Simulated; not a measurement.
**LiBr (Fm-3m) at 4 levels of theory**

One geometry, relaxed with PBE; plane waves with PAW potentials, scalar-relativistic. No spin polarisation. Gaps are the least over mesh and band path; pressure is positive in compression, and isn't given for hybrids.

```yaml
crystal:
  lattice:
    - [0.00000, 2.75379, 2.75379]
    - [2.75379, 0.00000, 2.75379]
    - [2.75379, 2.75379, 0.00000]
  atoms:
    - { symbol: Li, position: [0.50000, 0.50000, 0.50000] }
    - { symbol: Br, position: [0.00000, 0.00000, 0.00000] }
```

| level | cutoff (eV) | k mesh | gap (eV) | pressure (GPa) |
| --- | --- | --- | --- | --- |
| PBE | 420 | 8×8×8 | 4.92 | 0.0 |
| r2SCAN | 500 | 8×8×8 | 5.80 | -0.4 |
| HSE06 | 420 | 6×6×6 | 6.14 | - |
| PBEsol | 420 | 8×8×8 | 4.75 | -1.4 |

The cell was reached from a generator's guess, though it ends in a space group that the Crystallography Open Database lists for this formula.

Time and hardware: 5 of the runs behind this (inputs of 2 atoms) needed 2.2 s to 2.9 min of wall time each (median 11 s), on one thread of Arm Neoverse V1. The hosts were shared, and the program was a development build.
